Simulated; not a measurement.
input.yaml

```yaml
crystal:
  lattice:
    - [3.5392700426, 0.0, 0.0]
    - [-1.7696350213, 3.0650977678, 0.0]
    - [0.0, 0.0, 5.5248319794]
  atoms:
    - { symbol: "Y", position: [0.3333333333, 0.6666666667, 0.25] }
    - { symbol: "Y", position: [0.6666666667, 0.3333333333, 0.75] }
hamiltonian:
  xc: lda
  pseudopotentials:
    kind: paw
    paw:
      "Y": "pseudopotentials/Y.paw"
basis:
  ecutwfc: 420
  fft_grid_basis: typed
kpoints:
  mp_grid: { grid: [2, 2, 1], shift: [0, 0, 0] }
magnetization:
  spin_polarized: false
scf:
  occupations: { method: fermi_dirac, width: 0.1 }
  lower_state_search: "off"
output:
  stress: true
```

Output

```
Warning: the record states the generating functional pbe (its physics header spells it `PBE`), which answers neither for hamiltonian.xc's functional nor for the lda family's — results may be inconsistent (PPs are generated against a specific XC)
Engine: dft, x86_64-unknown-linux-gnu
Pseudopotentials: kind: paw
Pseudopotential: Y, paw, valence charge 11, recommended cutoff 420 eV (normal) 
Functional definition: SPW92
  exchange = slater_x
  correlation = pw_c
Crystal: 2 atoms, lattice volume = 59.935 Å³
Basis set: ecut = 420 eV, 1153 PW (Γ)
Bands: 15, of which v1, the nominal top of the filled ones, is band 11 counted from 1 (10 counted from 0)
Symmetry: 24 space group operations
Space group: P63/mmc (ITA 194), of the structure as read, at distance tolerance 3.9e-5 Å
k-points: 2 of 4
Non-local potential: Y, projectors of the file, l = 0: 3, l = 1: 2, l = 2: 2, l = 3: 1
PAW form: soft (Blöchl's): semilocal exchange-correlation on the pseudo side does not see the compensation charge
PAW frozen core: Y, regenerated for the run's functional, and the local potential with it (the file was generated under x = pbe(κ = 0.804, μ = 0.2195149727645171), c = pbe(β = 0.06672455060314922))
PAW one-centre angular grid: Y, 590 points (default); XC on 64 Gauss nodes
Initial density: superposition of atomic densities (neutral atoms: chi_scale 0, normalization atom), corrected by the library's trained network
Initial wavefunctions: pseudopotential atomic-orbital guess
Functional: x = slater, c = lda
SCF iter   1: F=—  HF=-7492.772277 eV  |F-HF|=—  |Δ(HF+E_count)|=         —  Δρ=8.11e-3  dr2=3.88e-2  ethr=1.77e-3  ⟨swp⟩=4.5  Hψ=130  notcnv=0
SCF iter   2: F=—  HF=-7492.762102 eV  |F-HF|=—  |Δ(HF+E_count)|=   1.02e-2  Δρ=3.47e-3  dr2=5.92e-3  ethr=1.76e-4  ⟨swp⟩=1.0  Hψ=46  notcnv=0
SCF iter   3: F=—  HF=-7492.761154 eV  |F-HF|=—  |Δ(HF+E_count)|=   9.48e-4  Δρ=5.19e-4  dr2=7.47e-5  ethr=2.69e-5  ⟨swp⟩=2.0  Hψ=42  notcnv=0
SCF iter   4: F=—  HF=-7492.761172 eV  |F-HF|=—  |Δ(HF+E_count)|=   1.74e-5  Δρ=1.09e-4  dr2=4.55e-6  ethr=3.40e-7  ⟨swp⟩=2.0  Hψ=47  notcnv=0
iter 5 did not close the SCF: its close was put off for the readings that it lacked (scf_convergence_deferred on its scf_iter line)
SCF iter   5: F=-7492.761171 eV  HF=-7492.761171 eV  |F-HF|=3.20e-8  |Δ(HF+E_count)|=   7.46e-7  Δρ=1.55e-5  dr2=6.13e-8  ethr=2.07e-8  ⟨swp⟩=2.5  Hψ=52  notcnv=0
SCF iter   6: F=-7492.761171 eV  HF=-7492.761171 eV  |F-HF|=1.68e-9  |Δ(HF+E_count)|=   1.72e-8  Δρ=2.83e-6  dr2=3.15e-9  ethr=2.78e-10  ⟨swp⟩=2.0  Hψ=107  notcnv=0
SCF 1 converged in 6 iterations: F = -7492.761171 eV  dr2 = 3.15e-9
SCF converged after 6 iterations
Free energy (F): -7492.761171 eV
Harris-Foulkes:  -7492.761171 eV  (|F-HF|=1.68e-9)
Internal energy: -7492.665603 eV  (E = F + TS)
E sigma→0 (E₀):  -7492.713387 eV
Entropy (-TS):   -0.095568 eV (-47.784 meV/atom)
Fermi energy:    10.165890 eV
--- Per-component energies (eV) ---
  E_band       = -222.743216
  E_kinetic    = 609.865207
  E_local      = -1169.937076  (includes V_loc(G=0)·N_el)
  E_nonlocal   = 109.101896
  E_hartree    = 369.116457
  E_xc         = -343.102690
  E_vxc        = -396.723655  (∫ρ·V_xc dr)
  E_paw        = -5448.731566  (= ΣΔE_a)
  E_vpaw       = -113.283878  (= ΣTr[D̂ρ^β])
  E_aug_tail   = 0.000003  (compensation charges beyond the density's cutoff)
  E_ewald      = -1619.637006
  E_core_change = 0.659172  (= ΣΔE_core)
  E_smearing   = -0.095568  (= −TS)
  E_closure    = -0.000000  (closes the sum)
  Σ components = -7492.761171   (vs F -7492.761171, Δ=0.00e0)
--- Stress (GPa, compression-positive) ---
      -10.762085       0.000000       0.000000
       -0.000000     -10.762085       0.000000
        0.000000       0.000000      -9.163280
  P = ⅓ Tr σ = -10.2292 GPa (-102.292 kbar)
```

Launched by

```sh
dft run input.yaml --threads 2 --pin off --max-ram 5120MiB --backend cpu --events-out ev --progress --plain --runs-dir out
```

On 2 threads of Intel(R) Xeon(R) Platinum 8259CL CPU @ 2.50GHz (Skylake/Cascade Lake) (shared host) this took about 0.38 s of wall time and 0.5 s of CPU time, with 0.32 GiB at the peak.
